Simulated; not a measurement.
Relaxed sheet of LaSeI:

```yaml
crystal:
  lattice:
    - [4.50793, 0.00000, 0.00000]
    - [-2.25396, 3.90398, 0.00000]
    - [0.00000, 0.00000, 32.00000]
  periodic: [true, true, false]
  atoms:
    - { symbol: La, position: [0.00000, 0.00000, 0.50857] }
    - { symbol: Se, position: [0.33333, 0.66667, 0.54796] }
    - { symbol: I, position: [0.66667, 0.33333, 0.44347] }
```

These are results of DFT PBE+D3(BJ), scalar-relativistic, plane waves, PAW, not measurements. Plane waves to 420 eV, a k mesh through Γ of 6×6×1 on the computed 3-atom cell and Gaussian smearing (0.02 eV); no spin polarisation. The sheet is isolated along c (Coulomb cut-off).

Atoms relax at each strain; gaps are the least on the k mesh and, where one was run, the band path; stress is positive in compression. Unstrained, the thickness is 3.344 Å; its gap was read on the k mesh alone and doesn't compare with the rows, so it is left out.

**Question.** How does it respond to biaxial strain?

**Answer.** 
```
strain (%)  ΔE (meV/cell)  σxx (N/m)  σyy (N/m)      gap  thickness (Å)
        -4           66.9       1.62       1.62  2.93 eV          3.564
        -2           16.4       0.76       0.76  3.07 eV          3.455
        +2           15.6      -0.69      -0.69  3.07 eV          3.231
        +4           61.6      -1.33      -1.33  3.01 eV          3.121
        +7          184.3      -2.18      -2.18  2.84 eV          2.958
```

Spin-orbit coupling is left out, which matters for the bands of heavy elements. Empty f levels come out too low without a Hubbard U and can form the conduction band's edge or flat bands above it. The sheet is a generated trial structure of the 1T type, which may not exist.

The stresses at ±2 % give slopes of 36 (xx) and 36 N/m (yy), which are C11 + C12 and C22 + C12 of the sheet. The energy agrees: (ΔE₊ + ΔE₋)/(ε²·A) with A = 17.60 Å² is 73 N/m, against their sum of 73 N/m.

Wall times with 3 atoms in the input, where recorded: PBE+D3(BJ) cell relaxation, 12 s; PBE+D3(BJ) relaxation (5 runs), 29 to 36 s each. They ran on 2 threads of Arm Neoverse V2. Launch command: `dft run input.yaml --threads 2 --pin off --max-ram 5632MiB --backend cpu --events-out ev --progress --plain --runs-dir out`. The times give a sense of scale, and aren't a controlled comparison. The hosts were shared, and the program was a development build.
